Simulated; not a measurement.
All numbers below come from DFT PBE, scalar-relativistic, plane waves, PAW. All cells share a 420 eV cutoff and Γ-centred k meshes spaced at most about 0.3 Å⁻¹ (2π included). No spin polarisation.

Formation energies are uncorrected and refer to the elements' standard structures at the same level (N₂ as a molecule).

Temperature and zero-point effects are left out. Kohn–Sham gaps at this level usually fall short of measured ones.

The competitors are the elements and 11 reference phases of this chemical system (from databases or known types, among them AlN, Y2Al, Y2AlN3, Y3Al, Y3Al2, Y5Al3, YAl, YAl2), relaxed at the same level; other known phases may be missing.

Task: Propose a crystal containing Y, Al and N that lies within 0.1 eV/atom of the hull of database phases or under it, with a gap near 3.3 eV.

Result: YAl5N6, space group P31m (No. 157), at -1.339 eV/atom against the elements, with a gap of 3.31 eV on its mesh. Y has 3 N at 2.23 Å, 1 N at 2.38 Å, 1 N at 2.72 Å and 12 Al at 3.12–3.33 Å; Al on a site of symmetry 3 has 4 N at 1.86–1.92 Å, 9 Al at 3.12–3.25 Å, 1 N at 3.18 Å and 3 Y at 3.26 Å; Al on a site of symmetry m is surrounded by 4 N at 1.90–1.99 Å, 1 Y at 3.12 Å, 8 Al at 3.12–3.18 Å, 1 N at 3.22 Å and 1 Y at 3.33 Å; N on a site of symmetry 3 is surrounded by 4 Al at 1.92–1.95 Å; 2 more sites not described.

```
Y Al N
1.0
     5.63517    0.00000    0.00000
    -2.81758    4.88020    0.00000
     0.00000    0.00000    5.09888
Y Al N
1 5 6
Direct
  0.00000 0.00000 0.97514
  0.66667 0.33333 0.99656
  0.33333 0.66667 0.99656
  0.00000 0.34967 0.50198
  0.65033 0.65033 0.50198
  0.34967 0.00000 0.50198
  0.66667 0.33333 0.37379
  0.33333 0.66667 0.37379
  0.00000 0.00000 0.44246
  0.00000 0.38523 0.87192
  0.61477 0.61477 0.87192
  0.38523 0.00000 0.87192
```

The lowest competing mixture:

| phase | space group | source | share of atoms | ΔE_f (eV/atom) |
| --- | --- | --- | --- | --- |
| AlN | P6_3mc (No. 186) | COD | 0.8333 | -1.368 |
| YN | Fm-3m (No. 225) | textbook type | 0.1667 | -1.699 |

The candidate lies 84 meV/atom above it. The candidate matches no cell in the subsets of the Crystallography Open Database and the Materials Project at hand. It is metastable at best. Checks: no imaginary mode on a 2×2×1 q mesh. Other answers may fit too; this one was computed.
